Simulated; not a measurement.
All numbers below come from DFT PBE, scalar-relativistic, plane waves, PAW. All cells share a 420 eV cutoff and Γ-centred k meshes spaced at most about 0.3 Å⁻¹ (about 0.25 or finer for metals, 2π included). No spin polarisation.

All energies are static (0 K, no zero-point motion).

Question: Order these relaxed structures of In2Te2O by energy, lowest first, with the energy over the lowest of them.
A. Space group P-3m1 (No. 164), trigonal, a = 4.436 Å, c = 10.497 Å. In is surrounded by 1 O at 1.97 Å and 3 Te at 2.87 Å; around Te lie 3 In at 2.87 Å; O has 2 In at 1.97 Å.
B. Space group I4/mmm (No. 139), tetragonal, a = 4.242 Å, c = 16.587 Å. In has 5 Te at 3.16–3.19 Å; around Te lie 1 O at 2.06 Å and 5 In at 3.16–3.19 Å; O is surrounded by 2 Te at 2.06 Å.
C. Space group R-3m (No. 166), trigonal, a = 4.117 Å, c = 24.730 Å. In has 3 Te at 2.95 Å and 3 In at 3.14 Å; Te is surrounded by 3 O at 2.73 Å and 3 In at 2.95 Å; O is surrounded by 6 Te at 2.73 Å.
D. Space group Imm2 (No. 44), orthorhombic, a = 4.478 Å, b = 12.395 Å, c = 6.081 Å. Around In lie 1 O at 2.02 Å and 3 Te at 2.83–2.89 Å; around Te lie 3 In at 2.83–2.89 Å; O has 2 In at 2.02 Å.

Answer: A (0 meV/atom), D (13 meV/atom), B (421 meV/atom), C (691 meV/atom). Counting O or Te atoms around In (for each partner element, those within 1.25 times its shortest distance or 1.15 times the sum of covalent radii, where it is the nearest in units of that sum or under 1.3): A has In 4; D has In 4; B has In 5; C has In 3. All come from invented guesses.

The k mesh leaves some 4 meV/atom of noise in the energy of each metallic cell. No dispersion correction is applied, so the spacing and binding between layers, chains or molecules are poorly described (P-3m1), and this can change margins and order among such cells. Spin–orbit coupling, which can matter for Te, is left out. Cells relaxed within their symmetry can be saddle points. Some structure types and database cells were kept out of the candidates from the start, so a known form may be missing.
